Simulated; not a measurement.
# La2Ta, before and after

Recipe of this trial structure of La2Ta: random cell by space group and Wyckoff sites (P6/mmm, No. 191). Its size is a rough estimate.

start.xyz

```xyz
3
Lattice="5.8285 0.0000 0.0000 -2.9142 5.0476 0.0000 0.0000 0.0000 3.3042" Properties=species:S:1:pos:R:3 pbc="T T T"
La    0.0000    3.3651    1.6521
La    2.9142    1.6825    1.6521
Ta    0.0000    0.0000    0.0000
```

Level of theory: DFT PBE, scalar-relativistic, plane waves, PAW. Cutoff 420 eV, Gaussian smearing, Γ-centred meshes. Cell and atoms relax first on a coarse mesh, the cell is then made exact in the group found at 0.06 to 0.08 Å, and last on a converged mesh; the steps can't lower the symmetry of their start. No spin polarisation.

end.xyz

```xyz
3
Lattice="5.4615 0.0000 0.0000 -2.7307 4.7298 0.0000 0.0000 0.0000 3.1539" Properties=species:S:1:pos:R:3 pbc="T T T"
La    0.0000    3.1532    1.5770
La    2.7307    1.5766    1.5770
Ta    0.0000    0.0000    0.0000
```

The symmetry stays P6/mmm (No. 191). The volume per atom shrinks by 16.2 %, from 32.4 to 27.2 Å³. The shortest distance goes from 3.30 Å (La–La and Ta–Ta) to 3.15 Å (La–La and Ta–Ta).

* Volume per atom: 27.16 Å³
* Density: 9.35 g/cm³
* Energy over the elements: +0.53 eV/atom
* Gap on the 6×6×12 mesh of the 3-atom cell: 0 eV (a metal)

The zero of energy is the elements' standard structures at the same level; no fitted shifts are applied. It can't be a ground state, since the elements alone are lower.

The last run used Gaussian smearing of 0.10 eV. These runs have no spin–orbit coupling, which can matter for Ta. The cell is a metal run without spin; a magnetic state may lie lower. Symmetry constrained the relaxation, so the result can be a saddle point. Another cell of the same search, in C2/m, lies 237 meV/atom lower, so this cell isn't the stable form at this level.

Run times: 3 of the runs behind this (PBE cell relaxation; inputs of 3 to 6 atoms) took 11 s to 7.6 min of wall time each, on one thread of Arm Neoverse V1. Launch command: `dft run input.yaml --threads 1 --pin off --max-ram 2560MiB --backend cpu --events-out ev --progress --plain --runs-dir out`. The hosts were shared, and the program was a development build.
